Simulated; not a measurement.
A crystal relaxed with r2SCAN has space group Pmm2 (No. 25) and a = 4.085 Å, b = 8.177 Å, c = 5.779 Å.

| atom | site | x | y | z |
| --- | --- | --- | --- | --- |
| Al | 2g | 0.0000 | 0.7575 | 0.9999 |
| As | 2h | 0.5000 | 0.7634 | 0.2394 |
| Al | 1c | 0.5000 | 0.0000 | 0.4993 |
| As | 1a | 0.0000 | 0.0000 | 0.7423 |
| Xx | 1d | 0.5000 | 0.5000 | 0.4995 |
| As | 1b | 0.0000 | 0.5000 | 0.7803 |

With r2SCAN the valence top lies at Y–Γ (0.57 of the way from Y) and the conduction bottom at Γ, 1.705 eV higher; the smallest vertical gap, at Γ, is 1.705 eV. Least and direct gap differ so little that the kind isn't settled. A second conduction valley, at X, lies only 25 meV higher, so their order isn't settled. The HSE06 gap is indirect, 1.998 eV (Y–Γ (0.57 of the way from Y) to Γ), below the direct gap of 1.998 eV at Γ. Least and direct gap differ so little that the kind isn't settled. A second conduction valley, at X, lies only 7 meV higher, so their order isn't settled. PBE0 gives a direct gap of 2.66 eV at Γ. A second conduction valley, at X, lies only 4 meV higher, so their order isn't settled. Meshes: r2SCAN 6×4×4, HSE06 4×2×4, PBE0 4×2×4.

Problem. Which element is Xx?
A. Ga
B. In
C. B
D. Tl

Solution. B. Xx is In: Al3InAs4 as one 8-atom ordering (Pmm2) on the zincblende lattice. Around Al lie 4 As at 2.46–2.48 Å; around As lie 3 Al at 2.45–2.47 Å and 1 In at 2.63 Å; around Al lie 4 As at 2.45–2.48 Å; around As lie 4 Al at 2.48 Å; around In lie 4 As at 2.61–2.63 Å; around As lie 2 Al at 2.46 Å and 2 In at 2.61 Å.

All values are calculated for a non-magnetic cell, which may be hypothetical.

Spin-orbit coupling is left out, which matters wherever the heavy atoms make up the band edges.

Where an edge lies off the special points, it is a point of the mesh or the k point where a search put PBE's edge or least direct gap, reused for the other functionals, whose own edges may lie a little apart.

The meshes of the hybrids are coarse, so their gaps aren't converged to the digits shown.

Wall times with 8 atoms in the input: r2SCAN single point, 22 s; PBE band structure, 25 s; PBE relaxation, 57 s; r2SCAN relaxation, 79 s; HSE06 single point, 2.9 min; PBE0 single point, 3.1 min. They ran on 4 threads of Arm Neoverse V1. Launch command: `dft run input.yaml --threads 4 --pin off --max-ram 6451MiB --backend cpu --events-out ev --progress --plain --runs-dir out`. Each time covers all that its run computed. The hosts were shared with other jobs. The program was a development build.
